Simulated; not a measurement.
**A Ga vacancy and a N vacancy, 3.73 Å apart on the ideal sites in zincblende GaN, 62 atoms, charge 0**

These are results of an electronic-structure code, DFT, PBEsol, PAW, plane waves, not measurements.

Command:

```sh
dft run in.yaml --threads 8 --pin off --max-ram 118750MiB --runs-dir r --events-out ev --progress --plain --backend cuda --devices 0, --max-vram 170GiB
```

The input less its lattice and atoms (starting moments on atoms near the defect: 2 μB in all):

```yaml
crystal:
  symmetry: { detect: false }
kpoints:
  mp_grid: { grid: [1, 1, 1], shift: [0.25, 0.25, 0.25] }
hamiltonian:
  xc: pbesol
magnetization:
  spin_polarized: true
scf:
  occupations: { method: fermi_dirac, width: 0.01 }
relax:
  f_tol: 0.03
  max_steps: 80
  escape_saddle: false
  adjacent_minimum: "off"
output:
  forces: true
  eigenvalues: true
  populations: true
```

Start:

```xyz
62
Lattice="8.9962 0.0000 0.0000 0.0000 8.9962 0.0000 0.0000 0.0000 8.9962" Properties=species:S:1:pos:R:3 pbc="T T T"
Ga    0.0134    0.0084    0.0254
Ga    0.0056    8.9914    4.5038
Ga    8.9758    4.5135    0.0058
Ga    0.0296    4.4996    4.4961
Ga    4.4739    8.9810    0.0103
Ga    4.4984    8.9847    4.5098
Ga    4.4938    4.5137    8.9861
Ga    2.2533    2.2887    0.0168
Ga    2.2620    2.2624    4.5031
Ga    2.2877    6.7008    0.0098
Ga    2.2653    6.7496    4.5086
Ga    6.7535    2.2769    0.0275
Ga    6.7641    2.2700    4.4826
Ga    6.6959    6.7330    0.0211
Ga    6.7544    6.7474    4.4627
Ga    2.2186    0.0195    2.2589
Ga    2.2355    8.9962    6.7568
Ga    2.2795    4.4959    2.2604
Ga    2.2158    4.5044    6.7427
Ga    6.7174    0.0101    2.2424
Ga    6.7080    8.9817    6.7538
Ga    6.7289    4.4935    2.2501
Ga    6.7493    4.5242    6.7690
Ga    0.0233    2.2496    2.2760
Ga    0.0257    2.2812    6.7296
Ga    0.0028    6.7531    2.2587
Ga    0.0002    6.7446    6.7374
Ga    4.5208    2.2486    2.2467
Ga    4.4967    2.2466    6.7480
Ga    4.4896    6.7336    2.2458
Ga    4.5274    6.7460    6.7529
N     1.1240    1.1063    1.1229
N     1.1270    1.1518    5.6122
N     1.1071    5.6320    1.1445
N     5.6201    1.1301    1.1092
N     5.6265    1.1320    5.6068
N     5.6337    5.6020    1.1087
N     5.6260    5.5967    5.6556
N     3.3961    3.4183    1.1077
N     3.3291    3.3679    5.6414
N     3.3624    7.8952    1.0881
N     3.3725    7.8766    5.6155
N     7.8784    3.3960    1.1290
N     7.8496    3.3666    5.6290
N     7.8647    7.9045    1.1314
N     7.8703    7.8762    5.5932
N     3.3721    1.1119    3.3749
N     3.3081    1.1445    7.8603
N     3.3995    5.6257    3.3828
N     3.3863    5.6280    7.8659
N     7.8927    1.1700    3.3822
N     7.8634    1.1017    7.8677
N     7.8738    5.5980    3.3835
N     7.9010    5.6179    7.8764
N     1.1124    3.3827    3.3901
N     1.1206    3.3966    7.8532
N     1.1353    7.8589    3.3807
N     1.1249    7.8985    7.8788
N     5.6061    3.3729    3.3855
N     5.6434    3.3552    7.8634
N     5.5915    7.8924    3.3889
N     5.6442    7.8970    7.8725
```

Steps:

```tsv
step	energy less the first (eV)	largest force component (eV/Å)
start	0.000	1.298
1	-0.820	0.728
2	-0.828	1.297
3	-1.108	0.098
4	-1.113	0.044
5	-1.114	0.024
```

A structure on the way, about -0.82 eV from the start:

```
Ga N
1.0
     8.99624    0.00000    0.00000
     0.00000    8.99624    0.00000
     0.00000    0.00000    8.99624
Ga N
31 31
Direct
  0.00087 0.00016 0.00097
  0.99930 0.00105 0.50188
  0.99773 0.50153 0.00091
  0.00019 0.49936 0.49730
  0.49920 0.99923 0.00189
  0.49993 0.99892 0.50022
  0.49846 0.50091 0.00023
  0.25078 0.25117 0.99938
  0.25153 0.25108 0.49982
  0.25185 0.74903 0.00169
  0.25335 0.75189 0.49918
  0.75007 0.25119 0.00151
  0.75135 0.25195 0.50248
  0.74731 0.75055 0.00040
  0.74877 0.74861 0.49877
  0.24826 0.00145 0.25050
  0.24975 0.00162 0.75174
  0.25108 0.49918 0.24987
  0.24973 0.50058 0.75092
  0.74848 0.00092 0.24913
  0.74857 0.99895 0.75239
  0.74917 0.50215 0.25005
  0.74859 0.50132 0.75001
  0.99931 0.25003 0.25235
  0.00231 0.25093 0.74937
  0.00169 0.75090 0.24943
  0.99861 0.74999 0.74999
  0.50000 0.25027 0.25044
  0.50275 0.25204 0.74970
  0.49943 0.74858 0.25299
  0.50113 0.74847 0.74892
  0.12413 0.12424 0.12521
  0.12571 0.12683 0.62427
  0.12371 0.62593 0.12491
  0.62451 0.12604 0.12513
  0.62542 0.12348 0.62538
  0.62594 0.62606 0.12288
  0.62926 0.62772 0.63155
  0.37422 0.37666 0.12285
  0.36732 0.37090 0.63080
  0.37573 0.87664 0.12333
  0.37362 0.87631 0.62553
  0.87450 0.37658 0.12480
  0.87648 0.37512 0.62684
  0.87524 0.87717 0.12575
  0.87534 0.87450 0.62286
  0.37395 0.12370 0.37458
  0.37386 0.12680 0.87364
  0.36942 0.62777 0.37080
  0.37413 0.62721 0.87649
  0.87500 0.12839 0.37665
  0.87551 0.12382 0.87549
  0.87634 0.62635 0.37527
  0.87704 0.62368 0.87443
  0.12351 0.37532 0.37550
  0.12419 0.37750 0.87379
  0.12440 0.87544 0.37640
  0.12496 0.87643 0.87361
  0.63121 0.36908 0.36939
  0.62658 0.37472 0.87650
  0.62458 0.87709 0.37590
  0.62526 0.87668 0.87457
```

End:

```
Ga N
1.0
     8.99624    0.00000    0.00000
     0.00000    8.99624    0.00000
     0.00000    0.00000    8.99624
Ga N
31 31
Direct
  0.99935 0.00044 0.00017
  0.00017 0.00111 0.50142
  0.00016 0.50162 0.00083
  0.99757 0.49845 0.49831
  0.50067 0.00051 0.00017
  0.50006 0.00028 0.50007
  0.49987 0.50040 0.99982
  0.25051 0.25098 0.99944
  0.25014 0.25090 0.49926
  0.25034 0.75066 0.00109
  0.25312 0.74982 0.50096
  0.74959 0.25090 0.00056
  0.74945 0.25169 0.50232
  0.74986 0.75147 0.99903
  0.74601 0.74701 0.50298
  0.25057 0.99993 0.25054
  0.25037 0.00133 0.75018
  0.25006 0.49974 0.25042
  0.25181 0.50266 0.74897
  0.74952 0.00071 0.25078
  0.74994 0.99918 0.75114
  0.74943 0.50264 0.25133
  0.74623 0.50315 0.74710
  0.99858 0.25033 0.25009
  0.00078 0.25052 0.75049
  0.00076 0.75077 0.25032
  0.99823 0.75121 0.75108
  0.49850 0.25086 0.25038
  0.50096 0.25360 0.74908
  0.50064 0.74904 0.25332
  0.50291 0.74673 0.74659
  0.12494 0.12557 0.12517
  0.12454 0.12519 0.62560
  0.12430 0.62598 0.12468
  0.62506 0.12512 0.12490
  0.62522 0.12525 0.62604
  0.62514 0.62628 0.12488
  0.63226 0.63180 0.63204
  0.37412 0.37543 0.12466
  0.36257 0.36681 0.63386
  0.37504 0.87597 0.12519
  0.37359 0.87487 0.62635
  0.87575 0.37594 0.12475
  0.87705 0.37664 0.62667
  0.87526 0.87554 0.12559
  0.87764 0.87531 0.62465
  0.37423 0.12512 0.37516
  0.37505 0.12555 0.87546
  0.36278 0.63334 0.36629
  0.37337 0.62675 0.87455
  0.87570 0.12497 0.37574
  0.87528 0.12582 0.87522
  0.87708 0.62690 0.37643
  0.87759 0.62494 0.87527
  0.12414 0.37597 0.37566
  0.12427 0.37764 0.87464
  0.12426 0.87512 0.37735
  0.12534 0.87460 0.87420
  0.63747 0.36313 0.36284
  0.62557 0.37580 0.87571
  0.62546 0.87575 0.37557
  0.62438 0.87648 0.87618
```

Self-consistency was reached.

Time: 6.8 s of wall time on one NVIDIA GB200 with 8 processor threads, on a host shared with other runs; peak host memory 1.9 GiB.

Question: How much energy did the relaxation gain, and which atom moved most?

Answer: 1.11 eV in 5 steps, from a start with small random displacements; atom 59 (N) moved 0.21 Å, the median atom 0.03 Å (drift of the whole cell removed).

The moment started at 2 μB and ended at 2.0 μB; no other spin state is shown. The one k point has no symmetry partners, which can distort the end along one axis.
